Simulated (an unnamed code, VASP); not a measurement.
# Cross-check of TiAl26N27 (Ti_Al) between VASP and the unnamed code

Aim: how closely do two programs agree when they are given the same cell, functional and k mesh? The cell is taken from a series of runs on this material, whose earlier steps may have relaxed, scaled, displaced or heated it; both programs get it as it stands.

Main program and level: unnamed code; plane waves, with VASP 6.6.1 beside it; r2SCAN.

### 1. The structure

The cell holds 54 atoms: 26 Al, 27 N and 1 Ti. Cell: a = 9.269 Å, b = 9.269 Å, c = 9.269 Å, α = 60.0°, β = 60.0°, γ = 60.0°. It derives from AlN (AlN (F-43m)). Nearest the centre at fractional (0.333, 0.667, 0.667): Ti54 at 0.23 Å, N35 at 1.96 Å, N41 at 1.98 Å, N44 at 2.02 Å, N43 at 2.03 Å, Al23 at 2.95 Å, Al26 at 3.04 Å, Al25 at 3.05 Å.

Structure file:

```xyz
54
Lattice="0.0000 6.5542 6.5542 6.5542 0.0000 6.5542 6.5542 6.5542 0.0000" Properties=species:S:1:pos:R:3 pbc="T T T"
Al    6.5498    6.5502   13.0989
Al    8.7431    8.7429   13.0986
Al   10.9173   10.9339   13.0692
Al    2.1860    6.5512    8.7310
Al    4.3599    8.7478    8.7166
Al    6.5493   10.9356    8.7170
Al    4.3672    6.5486   10.8922
Al    6.5468    2.1926    4.3812
Al    8.7423   10.9274   10.8929
Al    6.5572    8.7332    2.1934
Al    2.2044    4.3317    2.2162
Al    4.4043    6.5409    2.2134
Al    2.1923    2.1737    4.3439
Al    4.3760    4.3668    4.3794
Al    6.5713    6.5512    4.3462
Al    4.3860    2.1923    6.5572
Al    6.5429    4.3482    6.5579
Al   13.1004   10.9174   10.9251
Al    8.7332    6.5641   10.9308
Al   10.9299    8.7450   10.9214
Al    2.1778    4.3823    6.5535
Al    4.3604    6.5648    6.5549
Al    6.6581    8.6402    6.6096
Al   10.9223   10.9230    8.7485
Al    6.5788    6.6311    8.7016
Al    8.6641    8.7124    8.6976
N     1.0928    1.0973    1.0848
N     3.2774    3.2923    1.0811
N     5.4545    5.4690    1.0843
N     3.2861    1.1030    3.2513
N     5.4605    3.2858    3.2726
N     7.6397    5.4565    3.2564
N     5.4532    1.0985    5.4620
N     7.6465    3.2911    5.4629
N     9.8454    5.4518    5.3677
N     1.0983    3.2739    3.2828
N     3.2837    5.4613    3.2927
N     5.4695    7.6425    3.2834
N     3.2810    3.2737    5.4673
N     5.4749    5.4677    5.4709
N     7.6387    7.6679    5.3414
N     5.4656    3.2732    7.6527
N     7.6027    5.3603    7.7414
N     9.9295    7.6881    7.7276
N     1.0964    5.4680    5.4570
N     3.2799    7.6498    5.4563
N     5.4841    9.8149    5.4785
N     3.2857    5.4612    7.6418
N     5.4020    7.6574    7.6440
N     7.6443    9.8995    7.6408
N     5.4894    5.4781    9.8135
N     7.6369    7.6583    9.8939
N     9.8168    9.8090    9.8104
Ti    8.6685    6.6088    6.7715
```

### 2. The unnamed code: single point, r2SCAN

The unnamed code runs on its PAW soft_1 files.

A single point takes one fixed geometry, so differences don't come from the geometry; what else differs is listed under the comparison.

Input file input.yaml:

```yaml
crystal:
  checkpoint: "../qm1.relax.run"
  host: checkpoint
basis:
  ecutwfc: 500
  xc_grid: 2
hamiltonian:
  xc: r2scan
  pseudopotentials: { kind: paw, paw: { folder: soft_1 } }
kpoints:
  mp_grid: { grid: [2, 2, 2], shift: [0.5, 0.5, 0.5] }
scf:
  occupations: { method: fermi_dirac, width: 0.01 }
  max_iter: 60
output:
  forces: true
  eigenvalues: true
  charged_corrections: { defect_position: [0.333333, 0.666667, 0.666667] }
checkpoint:
  read: "../qm1.relax.run"
  write: "../qm1.point_neutral.run"
  compress: false
  write_wavefunctions: false
  write_every: 100000
magnetization:
  spin_polarized: true
  initial_magnetization: 1
  spin_locking: { lock_magnetization: hard }
```

Command:

```sh
$ dft run input.yaml --threads 4 --pin off --max-ram 7536MiB --backend cpu --events-out ev --progress --plain --runs-dir out
```

Numbers of over 12 decimals in the logs are rounded to 6 here.

Log:

```text
Warning: This run holds its total moment fixed (magnetization.spin_locking.lock_magnetization: hard) and mixes its density by anderson or broyden (scf.mixing.algorithm, typed or taken by auto). Slabs with a fixed moment have converged under broyden above another state at the same moment, at the default mixing steps and at smaller ones, and under scf.lower_state_search: standard, light or off a state that such a mixer [...]
checkpoint.read: neither the saved density nor the saved orbitals are used: the state is of another total charge, and does not settle where this run's electrons and spins go. The run starts from its atoms. Which states do: the manual's quickstart, A charge series.
crystal.checkpoint: the structure is that of <dir>, a `relax` run, at its step 32: its result, under r2scan at a charge of -1 e; 54 atoms read, 0 with a starting moment; this deck's charge is 0 e; no density is read with it (checkpoint.read); crystal.structure_sha256 for this input is
Engine: dft, aarch64-unknown-linux-gnu
Pseudopotentials: kind: paw
Pseudopotential: Al, paw, valence charge 3, recommended cutoff 500 eV (meta_gga), soft_1/Al.paw
Pseudopotential: N, paw, valence charge 5, recommended cutoff 500 eV (meta_gga), soft_1/N.paw
Pseudopotential: Ti, paw, valence charge 12, recommended cutoff 500 eV (meta_gga), soft_1/Ti.paw
Functional definition: r2SCAN
  parameter k0 = 0.174
  parameter k1 = 0.065
  parameter a1 = 4.9479
  exchange = r2scan_x(k0 = k0, k1 = k1, a1 = a1)
  correlation = r2scan_c
Crystal: 54 atoms, lattice volume = 563.102 Å³
Basis set: ecut = 500 eV, 14331 PW (Γ), exchange–correlation on 144×144×144 points (8 copies of the dense FFT grid, shifted against one another)
Bands: 167, of which v1, the nominal top of the filled ones, is band 113 counted from 1 (112 counted from 0)
Symmetry: 1 space group operations
Space group: P1 (ITA 1), of the structure as read, at distance tolerance 8.3e-5 Å
Magnetic group: BNS 1.1 (UNI 1), of the structure as read, at distance tolerance 8.3e-5 Å
k-points: 4 of 8 (time reversal used)
Non-local potential: Al, projectors of the file, l = 0: 2, l = 1: 2, l = 2: 1
Non-local potential: N, projectors of the file, l = 0: 2, l = 1: 2, l = 2: 1
Non-local potential: Ti, projectors of the file, l = 0: 3, l = 1: 2, l = 2: 3, l = 3: 1
PAW form: soft (Blöchl's): semilocal exchange-correlation on the pseudo side does not see the compensation charge
PAW frozen core: Al, regenerated for the run's functional (the file was generated under x = pbe(κ = 0.804, μ = 0.219515), c = pbe(β = 0.066725))
PAW frozen core: N, regenerated for the run's functional (the file was generated under x = pbe(κ = 0.804, μ = 0.219515), c = pbe(β = 0.066725))
PAW frozen core: Ti, regenerated for the run's functional (the file was generated under x = pbe(κ = 0.804, μ = 0.219515), c = pbe(β = 0.066725))
PAW one-centre angular grid: Al, 302 points (default); XC on 160 Gauss nodes
PAW one-centre angular grid: N, 302 points (default); XC on 160 Gauss nodes
PAW one-centre angular grid: Ti, 590 points (default); XC on 160 Gauss nodes
Initial density: superposition of atomic densities (chi_scale 0.1, normalization cell, long waves kept (reshape's long-wave potential 0.21 eV rms))
Starting moments: Σ|m| = 1 μB on 54 of 54 sites
Initial wavefunctions: pseudopotential atomic-orbital guess
Functional: x = r2scan, c = r2scan; τ floored in thin density (d = 2e-4 eV/Å³)
SCF iter   1: F=—  HF=-26803.902302 eV  |F-HF|=—  |Δ(HF+E_count)|=         —  Δρ=4.49e-2 (↑4.49e-2 ↓4.32e-2)  dr2=6.11e1  dr2_τ=1.69e0  dr2_m=9.64e-2  M=1.000 μB ∫|m|=1.023 μB  β_m=1.00  ethr=3.10e-3  ⟨swp⟩=6.0  Hψ=5599  notcnv=0  defer=178
preconditioner: auto → Resta (q_TF=auto, 2.341 Å⁻¹)  ε∞=4.0  [insulator: Δε(μ)=0.301 eV  Ē_g=13.325 eV  σ=0.010 eV  W_gap=1.00  n_scr=112 (ndim 8)  ℏωp=23.1 eV  f_vac=0.000  D(μ)=0.00/eV (n_scr^D=0)  ε∞_Penn≈4.0]
spin=Collinear: Resta preconditioning applied to the charge; magnetization (m = ρ↑ − ρ↓) channel mixes plain (no charge-response kernel on spin).
SCF iter   2: F=—  HF=-26909.918844 eV  |F-HF|=—  |Δ(HF+E_count)|=    1.06e2  Δρ=3.16e-2 (↑3.15e-2 ↓3.16e-2)  dr2=2.91e1  dr2_τ=6.30e-2  dr2_m=8.21e-3  M=1.000 μB ∫|m|=1.075 μB  β_m=1.00  ethr=3.10e-3  ⟨swp⟩=3.0  Hψ=2517  notcnv=0  defer=393  κ⁻¹=1.0e0(r=1)
[...]
atom   9  Al    -0.01444953     0.30789059     0.32457444
  atom  10  N      0.03792714    -0.09877407    -0.12767835
  atom  11  Al    -0.27449987     0.05570298     0.32279124
  atom  12  N      0.05762250     0.06993727    -0.03189036
  atom  13  Al     0.35280032     0.37048616    -0.13066378
  atom  14  N     -0.09254930    -0.14384719    -0.02423768
  atom  15  Al    -0.19589089     0.25892022     0.15415812
  atom  16  N      0.04594637     0.01464183    -0.02725667
  atom  17  Al    -0.23333709    -0.33232879    -0.10991846
  atom  18  N     -0.40839366     0.32186304     1.27738554
  atom  19  Al     0.04776238     0.07409683    -0.09350974
  atom  20  N     -0.02361010    -0.12350849    -0.00351827
  atom  21  Al     0.17443178    -0.31266908     0.45461724
  atom  22  N     -0.12750757     0.09223696    -0.28092055
  atom  23  Al     0.38354070    -0.20549872     0.43592901
  atom  24  N      0.04783118    -0.00449351    -0.02107797
  atom  25  Al     0.46401101     0.50566960    -0.23413752
  atom  26  N     -0.17503705    -0.16934014     0.05915153
  atom  27  Al     0.07743349     0.01018874     0.04699852
  atom  28  N      0.10361555     0.08615135     0.02841332
  atom  29  Al    -0.46504984    -0.37227008    -0.20135296
  atom  30  N      0.23976514    -0.47714971     1.56290760
  atom  31  Al     0.32748551     0.35833094    -0.26832611
  atom  32  N     -0.03388583    -0.03437746     0.02534877
[...]
atom  47  Al    -1.27372270     1.30990996    -0.71618433
  atom  48  N      0.08100554    -1.11105697    -0.04400958
  atom  49  Al     0.08940355     0.02470355    -0.05309908
  atom  50  N     -0.11405012     0.03758104    -0.10566801
  atom  51  Al    -0.92984839    -0.67295193     1.09364604
  atom  52  N      0.06665630    -0.03487564    -1.03051345
  atom  53  Al     0.66752638     0.95913161     1.06111956
  atom  54  N     -0.08197292     0.00259494    -0.06205683
  max |Σ_I F_I| component: 9.33e-3 eV/Å
--- Band table (eV; the first three rows and the last of 8) ---
  k-point 0 ↑: bands = [... 109 lower, 6.6908, 6.8440, 6.8951, 9.2494, 10.4896, 10.6520, 11.1051, 11.2026, ... 50 higher]
  k-point 1 ↑: bands = [... 109 lower, 6.6545, 6.7419, 6.8345, 9.2082, 10.5271, 10.7422, 10.8978, 11.2011, ... 50 higher]
  k-point 2 ↑: bands = [... 109 lower, 6.6453, 6.7505, 6.8021, 9.3077, 10.4537, 10.6696, 10.9555, 11.1870, ... 50 higher]
  k-point 3 ↓: bands = [... 109 lower, 6.6494, 6.7327, 6.8906, 10.6552, 10.8417, 10.9342, 11.2480, 11.3931, ... 50 higher]
```

Elapsed: 2.7 min, on 4 threads of Arm Neoverse V1, shared host; peak memory 3 GiB.

### 3. VASP: single point, r2SCAN

The same cell, functional, mesh and smearing now go to VASP, with its own data sets.

Lines of VASP's logs that name or quote its potential files are left out.

Input file INCAR:

```
SYSTEM = TiAl26N27
PREC = Accurate
ENCUT = 580
EDIFF = 1E-06
NELM = 200
ISMEAR = -1
SIGMA = 0.01
LREAL = Auto
ALGO = Normal
METAGGA = R2SCAN
LASPH = .TRUE.
NBANDS = 152
ISPIN = 2
MAGMOM = 0 0 0 0 0 0 0 0 0 0 0 0 0 0 0 0 0 0 0 0 0 0 0.01 0 0 0 0 0 0 0 0 0 0 0 0.03 -0 0 -0 0 0 0.02 -0 -0.01 -0.01 0 0 0 0 0.02 0.02 0 0.02 0 0.31
LMAXMIX = 4
LORBIT = 11
LWAVE = .FALSE.
LCHARG = .FALSE.
ISIF = 2
ISYM = 0
NUPDOWN = 1
GGA_COMPAT = .FALSE.
LMIXTAU = .TRUE.
KPAR = 4
```

Input file POSCAR:

```
TiAl26N27
1.0
    0.0000000000      6.5541898631      6.5541898631
    6.5541898631      0.0000000000      6.5541898631
    6.5541898631      6.5541898631      0.0000000000
Al N Ti
26 27 1
Direct
    0.9993074903      0.9992403158      0.0000902524
    0.9992436150      0.9992644208      0.3347009287
    0.9982705101      0.9957464940      0.6699579854
    0.9990694484      0.3330499862      0.0004703036
    0.9997026180      0.3302281055      0.3349804109
    0.9996060968      0.3303782680      0.6688773013
    0.9973464789      0.6645236434      0.0017986017
    0.0020587975      0.6663980960      0.3324800891
    0.9976807326      0.6642877443      0.6695537249
    0.3333307317      0.0013322778      0.9991301802
    0.3313579639      0.0067831646      0.3295503992
    0.3318540856      0.0058594007      0.6661223023
    0.3299600829      0.3328014093      0.0016877457
    0.3333836884      0.3347934599      0.3328777340
    0.3300248740      0.3330923208      0.6695201264
    0.3328730523      0.6675813198      0.0016152802
    0.3328595058      0.6677030062      0.3305698105
    0.6669098945      0.9999742597      0.9988049917
    0.6684061206      0.9993540254      0.3331035306
    0.6664805305      0.9998495184      0.6677778481
    0.6681218801      0.3317734324      0.0005085570
    0.6682236195      0.3318853262      0.3333951332
    0.6554343708      0.3530158213      0.6628324159
    0.6674474009      0.6673417078      0.9991143391
    0.6678059723      0.6598369680      0.3439251116
    0.6672042402      0.6598312466      0.6620863777
    0.0830981273      0.0824072159      0.0843189044
    0.0836107621      0.0813335280      0.4187154352
    0.0838213852      0.0816120642      0.7506006470
    0.0814941394      0.4145760882      0.0867904078
    0.0837524208      0.4155642228      0.4175697597
    0.0818736285      0.4149707893      0.7506456102
    0.0844816087      0.7488855975      0.0831270988
    0.0844922908      0.7490066196      0.4176504778
    0.0743075974      0.7446575486      0.7575014334
    0.4164025176      0.0844707094      0.0831089022
    0.4173117162      0.0850714991      0.4159340594
    0.4162500718      0.0847096410      0.7497912447
    0.4165306491      0.4176434236      0.0829573546
    0.4168083552      0.4179027843      0.4174188300
    0.4097109719      0.4052518863      0.7602188777
    0.4165429577      0.7510539003      0.0828592060
    0.4194991515      0.7616347075      0.3983394776
    0.4185267677      0.7605030303      0.7544794485
    0.7497987439      0.0828008606      0.0844757075
    0.7496149927      0.0828743079      0.4175514048
    0.7483284065      0.0875523194      0.7491742446
    0.7489318893      0.4170105301      0.0843042209
    0.7551912379      0.4110832192      0.4131251175
    0.7549401461      0.4108552454      0.7554607398
    0.7477864122      0.7495034329      0.0880350074
    0.7564064200      0.7531396314      0.4120481111
    0.7478087250      0.7490076541      0.7487857709
    0.3594510148      0.6737029463      0.6488790079
```

Input file KPOINTS:

```
Points of the shifted mesh
8
Reciprocal
 0.2500000000  0.2500000000  0.2500000000 1
 0.2500000000  0.2500000000  0.7500000000 1
 0.2500000000  0.7500000000  0.2500000000 1
 0.2500000000  0.7500000000  0.7500000000 1
 0.7500000000  0.2500000000  0.2500000000 1
 0.7500000000  0.2500000000  0.7500000000 1
 0.7500000000  0.7500000000  0.2500000000 1
 0.7500000000  0.7500000000  0.7500000000 1
```

The projector-augmented-wave data sets are Al, N and Ti_sv (PBE family, release 64).

Command:

```sh
$ mpirun -np 8 vasp_std
```

Log:

```text
[banner, memory and clock lines left out]
running    8 mpi-ranks, on    1 nodes
[...]
|                                                                             |
|           W    W    AA    RRRRR   N    N  II  N    N   GGGG   !!!           |
|           W    W   A  A   R    R  NN   N  II  NN   N  G    G  !!!           |
|           W    W  A    A  R    R  N N  N  II  N N  N  G       !!!           |
|           W WW W  AAAAAA  RRRRR   N  N N  II  N  N N  G  GGG   !            |
|           WW  WW  A    A  R   R   N   NN  II  N   NN  G    G                |
|           W    W  A    A  R    R  N    N  II  N    N   GGGG   !!!           |
|                                                                             |
|     For optimal performance we recommend to set                             |
|       NCORE = 2 up to number-of-cores-per-socket                            |
|     NCORE specifies how many cores store one orbital (NPAR=cpu/NCORE).      |
|     This setting can greatly improve the performance of VASP for DFT.       |
[...]
|                                                                             |
|     You enforced a specific xc type in the INCAR file but a different       |
|     [... a line on the potential file left out ...]
|     I HOPE YOU KNOW WHAT YOU ARE DOING!                                     |
|                                                                             |

 LDA part: xc-table for (None), standard interpolation
 POSCAR, INCAR and KPOINTS ok, starting setup
[...]
entering main loop
       N       E                     dE             d eps       ncg     rms          rms(c)
DAV:   1     0.115008224429E+04    0.11501E+04   -0.11473E+05  4864   0.154E+03
DAV:   2    -0.482948842053E+03   -0.16330E+04   -0.15433E+04  6000   0.330E+02
DAV:   3    -0.639914799627E+03   -0.15697E+03   -0.15518E+03  6112   0.111E+02
DAV:   4    -0.646255488820E+03   -0.63407E+01   -0.63192E+01  6920   0.215E+01
[...]
DAV:  18    -0.521719338736E+03   -0.60352E-05   -0.78526E-06  5280   0.110E-02    0.569E-03
DAV:  19    -0.521719345445E+03   -0.67092E-05   -0.13014E-06  3712   0.470E-03    0.150E-03
DAV:  20    -0.521719346074E+03   -0.62917E-06   -0.42205E-07  2864   0.244E-03
   1 F= -.52171935E+03 E0= -.52171935E+03  d E =-.403572E-16  mag=     1.0000
```

Parts of OUTCAR (step 3):

```text
  FREE ENERGIE OF THE ION-ELECTRON SYSTEM (eV)
  ---------------------------------------------------
  free  energy   TOTEN  =      -521.7193460741 eV

  energy  without entropy=     -521.7193460741  energy(sigma->0) =     -521.71934607

 magnetization (x)
# of ion       s       p       d       tot
------------------------------------------
    1        0.000  -0.000   0.000  -0.000
    2        0.000  -0.000   0.000  -0.000
    3        0.000   0.000   0.000   0.000
    4        0.000  -0.000   0.000  -0.000
    5        0.001   0.001   0.000   0.002
    6        0.000   0.001   0.000   0.002
    7        0.000   0.000   0.000   0.001
    8        0.000   0.001   0.000   0.001
    9        0.000   0.000   0.000   0.001
   10        0.000   0.000   0.000   0.000
   11        0.000   0.001   0.000   0.001
   12        0.000   0.001   0.000   0.001
   13        0.000   0.001   0.000   0.002
[...]
--------------------------------------------------
tot          0.033   0.149   0.404   0.587
```

The cell holds one magnetic atom, so no antiferromagnetic order fits into it.

### 4. Differences

Known differences besides the potentials themselves: VASP starts from the moments at which the unnamed code ended; VASP keeps PBE cores, the unnamed code makes them for the functional; the cutoff is 500 eV in the unnamed code and 580 eV in VASP (PREC = Accurate, projectors in real space); site moments are counted in spheres of each program's own size; in our runs with r2SCAN, forces from VASP's data set Ti_sv part from the unnamed code's all-electron ones, so neither program is the reference here. Total energies have different zeros and are not compared.

The two programs side by side:

```
                             quantity  unnamed  VASP  difference
total moment, fixed by the input (μB)    1.00  1.00        0.00
                  moment on Ti54 (μB)    0.31  0.44       -0.13
```

Forces on 9 of the 54 atoms, those with the largest forces and the largest differences (eV/Å; atoms numbered as in POSCAR):

```
atom         unnamed x, y, z            VASP x, y, z
Al23   -1.274, 1.310, -0.716   -1.275, 1.311, -0.697
Al25   -0.930, -0.673, 1.094   -0.915, -0.664, 1.089
Al26     0.668, 0.959, 1.061     0.660, 0.953, 1.058
 N35    -0.408, 0.322, 1.277    -0.392, 0.305, 1.280
 N41    0.240, -0.477, 1.563    0.228, -0.466, 1.549
 N43    0.148, 0.747, -0.426    0.102, 0.685, -0.388
 N44  -0.820, -0.238, -0.281  -0.760, -0.195, -0.243
 N50   0.081, -1.111, -0.044   0.082, -1.112, -0.045
Ti54   0.662, -0.399, -2.105   0.647, -0.376, -2.174
```

The forces differ by 12 meV/Å r.m.s., which is 2.9 % of the r.m.s. force of 0.413 eV/Å (both taken over all components).

### 5. Outcome

```
r.m.s. force difference (single point, r2SCAN) : 2.9 % of the r.m.s. force
```

In words: The r.m.s. force difference is 2.9 % of the r.m.s. force (single point, r2SCAN), at about the 3 % picked in this series as the mark of a large difference. Such differences can come from data sets, numerical settings and the points named under the comparisons, not from the functional's error against experiment.

[Lines on the potential files, build, host, timing and source positions are cut from VASP's logs without a mark.]

[Logs are printed without paths, hosts, clocks, repeated set-up lines and the standing remarks that a program may print on its own settings, such as how far it seeks lower states.]

[Hosts, paths, dates, database ids (printed as entryN), source tags and the programs' standing remarks are cut or masked in the printed files.]

[VASP runs that did not converge can be left out without a line of their own.]
